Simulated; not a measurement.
An ordered 4-atom cell of ScAlN2 on the wurtzite lattice (P3m1) (r2SCAN geometry), in the program:

```cif
data_structure
_symmetry_space_group_name_H-M 'P3m1'
_symmetry_Int_Tables_number 156
_cell_length_a 3.3223
_cell_length_b 3.3223
_cell_length_c 5.1666
_cell_angle_alpha 90.000
_cell_angle_beta 90.000
_cell_angle_gamma 120.000
_cell_volume 49.39
loop_
_atom_site_label
_atom_site_type_symbol
_atom_site_symmetry_multiplicity
_atom_site_Wyckoff_symbol
_atom_site_fract_x
_atom_site_fract_y
_atom_site_fract_z
_atom_site_occupancy
Al1 Al 1 b 0.33333 0.66667 0.99899 1
Sc1 Sc 1 c 0.66667 0.33333 0.48570 1
N1 N 1 b 0.33333 0.66667 0.36206 1
N2 N 1 c 0.66667 0.33333 0.90325 1
```

G0W0@PBE with 185 empty bands, a screening cutoff of 140 eV and a 6×6×4 mesh (PAW, contour deformation) gives 4.154 eV over the mesh points, from a PBE gap of 3.213 eV; it sums over 197 bands with 183 plane waves in the screening and a wave cutoff of 420 eV. The G0W0 figures hold for the stated bands, cutoff and mesh and aren't extrapolated. Spin-unpolarised throughout. Whether this structure exists isn't addressed.

Question: Estimate the gap with starting point HSE06.

Answer: 4.818 eV (+0.664 eV), from a Kohn-Sham gap of 4.473 eV.

Question: Estimate the gap with frequency model Godby-Needs pole.

Answer: 4.103 eV (-0.051 eV), from a Kohn-Sham gap of 3.213 eV.

Question: Estimate the gap with starting point r2SCAN, with them a wave cutoff of 500 eV.

Answer: 4.430 eV (+0.276 eV), from a Kohn-Sham gap of 3.610 eV.

Cost: 4 timed runs behind this (inputs of 4 atoms) took 4.4 to 6.7 min of wall time each, on 2 threads of Arm Neoverse V1. Launch command: `dft run input.yaml --threads 2 --pin off --max-ram 3686MiB --backend cpu --events-out ev --progress --plain --runs-dir out`. The hosts were shared with other jobs. The program was a development build.
